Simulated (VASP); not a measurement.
# AgCl: G0W0 on PBE, by volume over the given one and cell

AgCl, Fm-3m (no. 225), 2 atoms in the cell. PBE, GW; PAW potentials Ag_GW, Cl_GW (PBE set).

| Volume over the given one | Cell | Quasiparticle gap on the mesh (eV) | Gap of the starting point on the mesh (eV) | Quasiparticle gap at the zone centre (eV) | Starting gap at the zone centre (eV) | Correction of the gap between the band edges on the mesh (eV) | Time (s) |
|---|---|---|---|---|---|---|---|
| 0.94 | scale = 0.94 | 2.24 | 0.89 | 4.77 | 3.66 | 1.35 | 58 |
| 0.97 | scale = 0.97 | 2.26 | 0.88 | 4.64 | 3.51 | 1.37 | 56 |
| 1 | as given | 2.27 | 0.88 | 4.51 | 3.38 | 1.39 | 49 |
| 1.03 | scale = 1.03 | 2.33 | 0.89 | 4.40 | 3.26 | 1.44 | 58 |

Limits: the gaps are those between levels on the mesh, so a band edge that lies off it isn't seen.

## Input of the first row

INCAR.step1:
```
SYSTEM = AgCl
  PREC = Accurate
  ENCUT = 300
  ISMEAR = 0
  SIGMA = 0.05
  LASPH = .True.
  LREAL = .False.
  GGA = PE
  ALGO = Normal
  EDIFF = 1E-8
  NELM = 150
  LWAVE = .True.
  LCHARG = .False.
  KPAR = 4
```

INCAR.step2, as INCAR.step1 but for:
```
- ALGO = Normal
- NELM = 150
+ ALGO = Exact
+ NELM = 1
+ ISTART = 1
+ NBANDS = 184
+ LOPTICS = .True.
```

INCAR.step3:
```
SYSTEM = AgCl
  PREC = Accurate
  ENCUT = 300
  ISMEAR = 0
  SIGMA = 0.05
  LASPH = .True.
  LREAL = .False.
  GGA = PE
  ALGO = EVGW0
  NBANDS = 184
  NBANDSGW = 13
  ENCUTGW = 160
  NOMEGA = 96
  PRECFOCK = Fast
  ISTART = 1
  LWAVE = .False.
  LCHARG = .False.
  NELMGW = 1
  OMEGAMAX = 20
  KPAR = 4
```

KPOINTS:
```
k-points
0
Gamma
  4 4 4
```

POSCAR:
```
AgCl
1.0
    0.0000000000      2.6791680073      2.6791680073
    2.6791680073      0.0000000000      2.6791680073
    2.6791680073      2.6791680073      0.0000000000
Ag Cl
1 1
Direct
    0.0000000000      0.0000000000      0.0000000000
    0.5000000000      0.5000000000      0.5000000000
```

Commands (each step's output is kept before the next begins):
```
cat potpaw_PBE.64/Ag_GW/POTCAR potpaw_PBE.64/Cl_GW/POTCAR > POTCAR
cp INCAR.step1 INCAR
mpirun -np 4 vasp_std > vasp.out
cp INCAR.step2 INCAR
mpirun -np 4 vasp_std > vasp.out
cp INCAR.step3 INCAR
mpirun -np 4 vasp_std > vasp.out
```

VASP 6.6.1 took 58 s on 4 cores (Intel Xeon Platinum 8488C (Sapphire Rapids)), a shared host.
